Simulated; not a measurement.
Computed with DFT PBE, scalar-relativistic, plane waves, PAW. All cells share a 420 eV cutoff and Γ-centred k meshes spaced at most about 0.3 Å⁻¹ (2π included). No spin polarisation.

All energies are static (0 K, no zero-point motion).

Two forms of ScAl3N4 were relaxed alike.

A. Space group I-42m (No. 121), tetragonal, a = 4.540 Å, c = 8.993 Å. Sc has 4 N at 2.08 Å and 12 Al at 3.20–3.21 Å; Al on a site of symmetry -4 has 4 N at 1.93 Å, 4 Sc at 3.20 Å and 8 Al at 3.20–3.21 Å; Al on a site of symmetry -42m has 4 N at 1.91 Å; N is surrounded by 3 Al at 1.91–1.93 Å and 1 Sc at 2.08 Å.

B. Space group Cm (No. 8), monoclinic, a = 11.646 Å, b = 3.226 Å, c = 5.630 Å, β = 118.9°. Sc has 4 N at 2.02–2.09 Å, 1 N at 3.08 Å, 10 Al at 3.12–3.28 Å and 2 Sc at 3.23 Å; Al on its first site has 4 N at 1.87–1.98 Å; around Al on its second site lie 4 N at 1.92–1.98 Å, 3 Sc at 3.12–3.22 Å, 9 Al at 3.12–3.28 Å and 1 N at 3.29 Å; around Al on its third site lie 4 N at 1.89–1.96 Å, 1 N at 3.10 Å, 9 Al at 3.15–3.28 Å and 3 Sc at 3.15–3.18 Å; N on its first site is surrounded by 3 Al at 1.93 Å and 1 Sc at 2.09 Å; 3 more sites not described.

Question: Which is lower in energy, and by how much?

Answer: B is lower, by 16 meV/atom. A has Sc and Al ordered on zinc blende sites, space group I-42m (No. 121), 11.6 Å³/atom and a gap of 2.90 eV on its mesh; B has Sc and Al ordered on wurtzite sites, space group Cm (No. 8), 11.6 Å³/atom and a gap of 3.58 eV. Both come from invented guesses. The lowest form computed isn't among them: it has Sc and Al ordered on wurtzite sites, space group Pmn2_1 (No. 31), 11.5 Å³/atom and lies 38 meV/atom below the best shown.

Kohn–Sham gaps at this level usually fall short of measured ones. Cells relaxed within their symmetry can be saddle points. Some types were kept out of the candidates beforehand, so the set may lack a known form.
